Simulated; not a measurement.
# Notes on Hg₂P₃I

```xyz
12
Lattice="4.1755 4.7281 0.0000 4.1755 -4.7281 0.0000 1.2961 0.0000 -7.5034" Properties=species:S:1:pos:R:3 pbc="T T T"
Hg    4.1755   -3.3948    0.0000
Hg    4.8235    3.3948   -3.7517
Hg    5.3821    1.3712   -6.9856
Hg    4.7341   -1.3712   -3.2340
P     2.1037    0.4066   -5.0723
P     1.4557   -0.4066   -1.3206
P     3.2652   -1.9858   -7.2032
P     2.6171    1.9858   -3.4515
P     3.5499    0.4161   -1.7933
P     4.1980   -0.4161   -5.5450
I     7.3980   -1.1915   -7.0532
I     6.7500    1.1915   -3.3015
```

Single point with PBE, no spin polarisation. Cutoff 420 eV, PAW datasets, 4×4×4 Γ-centred k mesh, fermi-dirac filling (width 0.0262 eV).

**Question.** Metal or insulator? Give the gap.

**Answer.** The gap is 0.60 eV, indirect (the least direct gap found is 0.76 eV).

**Question.** Which atom feels the largest force, and which way?

**Answer.** The largest is on P10 (and as large on other atoms): 2.00 eV/Å, components (-1.80, -0.33, -0.83). It makes 48° with the line to a nearest neighbour, P5 at 2.30 Å.

**Question.** What does the stress say?

**Answer.** The pressure is -0.5 GPa (compression positive), so with the atoms held at these fractions the cell is close to zero pressure; the forces are large, so a full relaxation may end otherwise. The principal stresses -1.1, -0.6, 0.3 GPa differ, so its shape would change too.

**Question.** What is the character of the valence top and the conduction bottom?

**Answer.** Within 0.7 eV of the edges, the states project mainly on P p (57 %) and I p (26 %) below the gap and on P p (40 %), Hg s (27 %) and P s (15 %) above it.

Origin: a known structure type with other elements, at an estimated volume, so it need not be a known compound. Caveats: no spin-orbit coupling, which can shift this gap by tenths of an eV; atoms or cell far from equilibrium.

Cost: the run behind this (12 atoms in its input) took 4.6 min (wall time) on one thread (processor not recorded). The program was a development build.
